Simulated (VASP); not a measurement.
Crystal: Ga2SnSe.

```
CELL_PARAMETERS angstrom
3.77465 0.00000 0.00000
-1.88733 3.26895 0.00000
0.00000 0.00000 6.70675
ATOMIC_POSITIONS crystal
Ga 0.33333 0.66667 0.25747
Ga 0.66667 0.33333 0.74253
Sn 0.00000 0.00000 0.50000
Se 0.00000 0.00000 0.00000
```

The cell was built by a generator and needn't be a form met in nature.

```yaml
Program: VASP 6.6.1
Task: relaxation of cell and atoms
Functional: PBE
Potentials_or_basis: VASP PAW PBE potentials, release 64 (Ga_d, Sn_d, Se)
Cutoff: 520 eV
k_mesh: 5 × 5 × 3
Occupations: gaussian, width 0.15 eV
Spin: no spin polarisation
```

At the start: pressure 9.1 GPa; volume 20.69 Å³/atom.

Where does the relaxation end?

Over 11 steps the energy falls by 141.5 meV/atom and the volume is 23.37 Å³/atom (+13.0 %); space group P-3m1 (No. 164, to 0.05 Å).

The path:
```
step  energy change (eV)  largest force (eV/Å)  pressure (GPa)  volume (Å³)
   1              0.0000                1.0315            9.13        82.76
   2             -0.3575                0.7080           -1.95        97.68
   3             -0.3614                0.7727           -0.58        95.26
   4             -0.3621                0.6999           -0.99        95.73
   5             -0.4220                0.5900           -0.61        95.13
   6             -0.5396                0.0702            0.24        93.33
   7             -0.5453                0.1384            0.05        92.79
   8             -0.5453                0.0006            0.61        92.90
   9             -0.5588                0.0748           -0.35        94.64
  10             -0.5593                0.0520           -0.78        94.89
  11             -0.5662                0.0255            0.01        93.50
```

Final structure:
```cif
data_structure
_symmetry_space_group_name_H-M 'P 1'
_symmetry_Int_Tables_number 1
_cell_length_a 3.7649
_cell_length_b 3.7649
_cell_length_c 7.6167
_cell_angle_alpha 90.000
_cell_angle_beta 90.000
_cell_angle_gamma 120.000
_cell_volume 93.50
loop_
_atom_site_label
_atom_site_type_symbol
_atom_site_fract_x
_atom_site_fract_y
_atom_site_fract_z
_atom_site_occupancy
Ga1 Ga 0.33333 0.66667 0.22251 1
Ga2 Ga 0.66667 0.33333 0.77749 1
Sn1 Sn 0.00000 0.00000 0.50000 1
Se1 Se 0.00000 0.00000 0.00000 1
```

Caveat: the k mesh is coarse (spacing up to 0.38 Å⁻¹), so the values aren't converged.

Run time: the PBE cell relaxation behind this (4 atoms in its input) took 94 s of wall time on one MPI rank of Intel Xeon Platinum 8488C (Sapphire Rapids). The command was `mpirun -np 1 vasp_std > vasp.out`. The host was shared with other jobs.
